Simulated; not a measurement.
## BaSr: convergence with smearing width

Input of the first run (smearing width 0.3 eV); the others differ in this setting and in those tied to it:

Contents of input.yaml:

```yaml
crystal:
  lattice:
    - [0.0, 3.27550199, 3.27550199]
    - [3.27550199, 0.0, 3.27550199]
    - [3.27550199, 3.27550199, 0.0]
  atoms:
    - { symbol: Ba, position: [0.493752, 0.512459, 0.495255] }
    - { symbol: Sr, position: [0.003437, 0.004324, -0.000906] }
hamiltonian:
  xc: lda
  pseudopotentials: { kind: paw }
kpoints:
  mp_grid: { grid: [5, 5, 5] }
scf:
  occupations: { method: methfessel_paxton, width: 0.3 }
output:
  forces: true
  stress: true
  eigenvalues: true
```

Potentials or basis: built-in PAW.

Launch:

```bash
$ dft run input.yaml --threads 2 --pin off --max-ram 5632MiB --backend cpu --events-out ev --progress --plain --runs-dir out
```

The cell isn't the ideal one: atoms moved at random, drawn with an rms of 0.05 Å.

The cell was built by a generator and needn't be a form met in nature.

Hardware: 2 threads of Intel(R) Xeon(R) 6975P-C (Granite Rapids), on a shared host.

Q: The values tried are 0.3 eV, 0.2 eV, 0.15 eV, 0.1 eV, 0.05 eV, 0.025 eV, 0.01 eV, 0.005 eV, loosest first. From which on does the energy stay within 1 meV/atom of the tightest run that finished?

A: From 0.15 eV on.

```csv
smearing width,"energy less the tightest run, at zero smearing (meV/atom)",pressure (GPa),largest force (eV/Å),SCF cycles,CPU time (s),peak memory (GiB)
0.3 eV,-2.58,7.37,0.001,6,4.5,0.44
0.2 eV,-1.01,7.60,0.004,5,4.3,0.44
0.15 eV,-0.42,7.74,0.005,5,4.5,0.45
0.1 eV,-0.50,7.89,0.006,5,4.5,0.42
0.05 eV,-0.33,7.87,0.005,5,4.5,0.45
0.025 eV,-0.14,7.87,0.003,5,4.6,0.44
0.01 eV,-0.04,7.87,0.004,5,4.6,0.45
0.005 eV,0.00,7.87,0.002,6,4.8,0.44
```

Against the tightest run, the pressure stays within 0.1 GPa from 0.1 eV on; the largest force stays within 0.005 eV/Å from 0.3 eV on. Narrower smearing needs a denser k mesh, so at a fixed mesh the narrowest width isn't the most accurate. The tightest run that finished is the yardstick and may itself not be fully converged.

Caveat, for the tightest run too: the PAW data sets come from PBE, with cores solved anew for the run's functional, which leaves a small shift of forces and pressure. The run has no spin-orbit coupling, so splittings on Ba are missing.
